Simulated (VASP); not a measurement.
# HgS: convergence, molecular dynamics at constant energy

HgS, F-43m (no. 216), 8 atoms in the cell. PBE, molecular dynamics; PAW potentials Hg, S (PBE set). VASP 6.6.1.

Wanted: spread of the conserved energy within 0.5 meV/atom; rise of the mean potential energy above the start within 2 meV/atom; mean pressure within 0.5 GPa.

Ensemble: NVE; Starting temperature (K): 600.

POSCAR:
```
HgS
1.0
    5.8517000000      0.0000000000      0.0000000000
    0.0000000000      5.8517000000      0.0000000000
    0.0000000000      0.0000000000      5.8517000000
Hg S
4 4
Direct
    0.0000000000      0.0000000000      0.0000000000
    0.0000000000      0.5000000000      0.5000000000
    0.5000000000      0.0000000000      0.5000000000
    0.5000000000      0.5000000000      0.0000000000
    0.2500000000      0.2500000000      0.2500000000
    0.2500000000      0.7500000000      0.7500000000
    0.7500000000      0.2500000000      0.7500000000
    0.7500000000      0.7500000000      0.2500000000
```

The series start from Time step (fs): 2; Extrapolation between steps: IWAVPR 12, NELMIN 4; k mesh: 2 × 2 × 2, shifted; Electronic algorithm: Normal. Each series keeps the choices made before it, and each single choice may use up half of a tolerance.

## Time step (fs)

| Time step (fs) | Spread of the conserved energy (meV/atom) | Rise of the mean potential energy above the start (meV/atom) | Mean pressure (GPa) |
|---|---|---|---|
| 6 | 0.98 | 24.6 | 5.04 |
| 4 | 0.45 | 24.7 | 5.03 |
| 3 | 0.26 | 24.8 | 5.02 |
| 2 | 0.11 | 24.8 | 5.02 |
| 1 (reference) | 0.04 | 25.0 | 5.02 |

Chosen: 2, the loosest value from which every tighter one stays within half of the tolerance.

## Extrapolation between steps

| Extrapolation between steps | Spread of the conserved energy (meV/atom) | Rise of the mean potential energy above the start (meV/atom) | Mean pressure (GPa) |
|---|---|---|---|
| IWAVPR 12, NELMIN 4 | 0.11 | 24.8 | 5.02 |
| NELMIN 2 | 0.14 | 24.9 | 5.02 |
| MAXMIX 40 | 0.18 | 24.8 | 5.11 |
| IWAVPR 11 | 0.09 | 24.8 | 5.02 |
| IWAVPR 0 | 0.11 | 24.8 | 5.02 |
| IWAVPR 13 | 0.13 | 24.8 | 5.03 |

Chosen: NELMIN 2; it ran faster than the first row here, though the host's load varied.

## k mesh

| k mesh | Spread of the conserved energy (meV/atom) | Rise of the mean potential energy above the start (meV/atom) | Mean pressure (GPa) |
|---|---|---|---|
| 1 × 1 × 1 | 0.11 | 29.0 | 8.79 |
| 2 × 2 × 2, shifted | 0.14 | 24.9 | 5.02 |
| 3 × 3 × 3, Γ-centred | 0.14 | 25.0 | 4.77 |
| 4 × 4 × 4, shifted (reference) | 0.13 | 25.0 | 4.74 |

Chosen: 3 × 3 × 3, Γ-centred.

## Electronic algorithm

| Electronic algorithm | Spread of the conserved energy (meV/atom) | Rise of the mean potential energy above the start (meV/atom) | Mean pressure (GPa) | Time (s) |
|---|---|---|---|---|
| Normal | 0.14 | 25.0 | 4.77 | 77 |
| Fast | 0.15 | 25.0 | 4.77 | 98 |
| VeryFast | 0.11 | 25.0 | 4.77 | 95 |
| All | 0.10 | 25.0 | 4.77 | 153 |

Chosen: Normal; no other choice that stays within half of the tolerance saves 30 % of the time.

## All choices together

| Input | Spread of the conserved energy (meV/atom) | Rise of the mean potential energy above the start (meV/atom) | Mean pressure (GPa) |
|---|---|---|---|
| default tags, one k point, 3 fs step (naive) | 0.22 | 26.1 | 8.77 |
| chosen settings | 0.14 | 25.0 | 4.77 |
| reference settings throughout | 0.03 | 25.1 | 4.73 |

The tolerance is met.

## The input

INCAR:
```
ALGO = Normal
ANDERSEN_PROB = 0.0
EDIFF = 1E-5
ENCUT = 260
GGA = PE
IBRION = 0
ISIF = 2
ISMEAR = 0
ISYM = 0
KPAR = 4
LASPH = True
LCHARG = False
LREAL = Auto
LWAVE = False
MDALGO = 1
NELM = 60
NSW = 40
POTIM = 2.0
PREC = Normal
RANDOM_SEED = 313095 0 0
SIGMA = 0.05
TEBEG = 600
```

KPOINTS:
```
Automatic mesh
0
Gamma
  3 3 3
  0 0 0
```

Commands:
```
cat potpaw_PBE.64/Hg/POTCAR potpaw_PBE.64/S/POTCAR > POTCAR
mpirun -np 4 vasp_std > vasp.out
```

Limits: 80 fs of 8 atoms are too short for converged averages; so short a run can't show a slow drift of the energy.

The chosen input took VASP 6.6.1 77 s on 4 cores (Intel Xeon Platinum 8488C (Sapphire Rapids)), a shared host.

## An input that fails: time step far too long

It runs to its end, but against the unchanged starting input it is off by 2.69 meV/atom in the spread of the conserved energy, 0.0 meV/atom in the rise of the mean potential energy above the start, 0.04 GPa in the mean pressure.

Changes against the starting input:
```
- NSW = 40
- POTIM = 2.0
+ NSW = 8
+ POTIM = 10.0
```
